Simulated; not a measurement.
Infrared modes and screening in Zr₃SnO₈ (tetragonal HfO2 sites, Pmm2)

Perturbation theory with PBEsol in a PAW code on the PBEsol cell, ground state and force constants on a 6×4×4 mesh. (Calculated; spin-unpolarised; the phase may be known or hypothetical.)

The symmetry is Pmm2 (No. 25, orthorhombic); conventional cell a = 3.562 Å, b = 7.209 Å, c = 5.253 Å, 11.24 Å³ an atom. Zr is surrounded by 8 O at 2.05–2.39 Å; Zr is surrounded by 8 O at 2.05–2.46 Å; O is surrounded by 1 Sn at 2.03 Å and 3 Zr at 2.09–2.40 Å; O is surrounded by 4 Zr at 2.07–2.39 Å; O is surrounded by 4 Zr at 2.05–2.38 Å; O is surrounded by 3 Zr at 2.05–2.37 Å and 1 Sn at 2.49 Å; Sn is surrounded by 8 O at 2.03–2.49 Å; O is surrounded by 2 Zr at 2.05 Å and 2 Sn at 2.41 Å (further sites aren't listed).

```
CELL_PARAMETERS angstrom
3.56150 0.00000 0.00000
0.00000 7.20884 0.00000
0.00000 0.00000 5.25312
ATOMIC_POSITIONS crystal
Zr 0.50000 0.00000 0.50644
Zr 0.00000 0.75264 0.00092
O 0.50000 0.74813 0.30811
O 0.00000 0.00000 0.20272
O 0.00000 0.00000 0.70104
O 0.50000 0.75598 0.80803
Sn 0.50000 0.50000 0.49014
Zr 0.00000 0.24736 0.00092
O 0.50000 0.25187 0.30811
O 0.00000 0.50000 0.17975
O 0.00000 0.50000 0.68578
O 0.50000 0.24402 0.80803
```

Optical modes without the longitudinal term:
```tsv
ω (cm⁻¹)	degeneracy	IR intensity, summed over the level ((D/Å)²/amu)
60	1	21.42
62	1	25.90
105	1	9.01
119	1	0.00
128	1	0.39
138	1	6.41
141	1	3.66
154	1	0.74
233	1	4.48
244	1	0.38
262	1	4.52
279	1	0.00
286	1	0.36
302	1	0.00
303	1	2.89
326	1	17.38
333	1	49.79
370	1	0.71
383	1	9.50
392	1	1.92
409	1	7.33
476	1	84.88
477	1	74.01
539	1	0.03
545	1	2.64
572	1	0.00
578	1	0.07
581	1	0.06
609	1	0.01
649	1	0.29
657	1	0.03
676	1	0.00
684	1	0.34
```

The zone-centre optical frequencies run from 60 to 684 cm⁻¹, none imaginary (the rest of the zone wasn't tested). With the long-range field the highest mode reaches 725 cm⁻¹. By the program's warning the force constants, and with them frequencies and ε⁰, aren't converged on this mesh. Of the real levels 28 are infrared active, the strongest at 476 cm⁻¹.

The clamped-ion dielectric constant comes out as 5.76, 5.67 and 5.14 along x, y and z. With the ions relaxed, ε⁰ is 121, 125 and 19 along x, y and z. Born charges, averaged over directions: Zr +5.40 to +5.44, O -2.74 to -2.24, Sn +4.53 e. The program notes that the ground state's band table doesn't vouch for all the bands that the response reads.

For comparison, on the r2SCAN cell the mean ε∞ is 4.97 with r2SCAN (ground state on 6×4×4; least gap 3.46 eV in its run on 8×4×6 and the special points).

Spin-orbit coupling is left out, which matters wherever the heavy atoms make up the band edges.

Time and hardware: 7 timed runs behind this took 8.4 to 82 s of wall time each (median 69 s), on one NVIDIA H100 GPU, with 2 threads of AMD EPYC 7R13 (Zen 3). Among them: PBE band structure (12 atoms), 8.4 s; r2SCAN single point (12 atoms), 12 s; PBEsol phonon run, 48 s; PBE relaxation (12 atoms), 69 s; PBEsol relaxation (12 atoms), 74 s; r2SCAN relaxation (12 atoms), 82 s. Each time covers all that its run computed. The hosts were shared, so the times are rough. The program was a development build.
